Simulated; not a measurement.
Structure optimisation: yttrium, fcc

Computed with an electronic-structure code, DFT, PBE, plane waves (420 eV) with PAW, scalar-relativistic.

k-point mesh 11×11×11, Fermi-Dirac smearing 0.05 eV, starting moments 1.00 μB. Cell and atoms relax.

Starting structure:

```
CELL_PARAMETERS angstrom
0.00000 2.54612 2.54612
2.54612 0.00000 2.54612
2.54612 2.54612 0.00000
ATOMIC_POSITIONS crystal
Y 0.00000 0.00000 0.00000
```

**Question.** The pressure at the start is -0.7 GPa. By how much does the volume change?

**Answer.** From 33.01 to 32.44 Å³ per atom, -1.7 %. The final cell has a = 5.063 Å.

**Question.** How much energy does the relaxation gain?

**Answer.** 1.2 meV per atom.

**Question.** Which magnetic state does it end in?

**Answer.** non-magnetic.

Timing: a run of the PBE relaxation behind this took 4.2 s of wall time on 2 threads of Arm Neoverse V2, with a peak memory of 0.34 GiB. The host was shared with other jobs. The program was a development build.
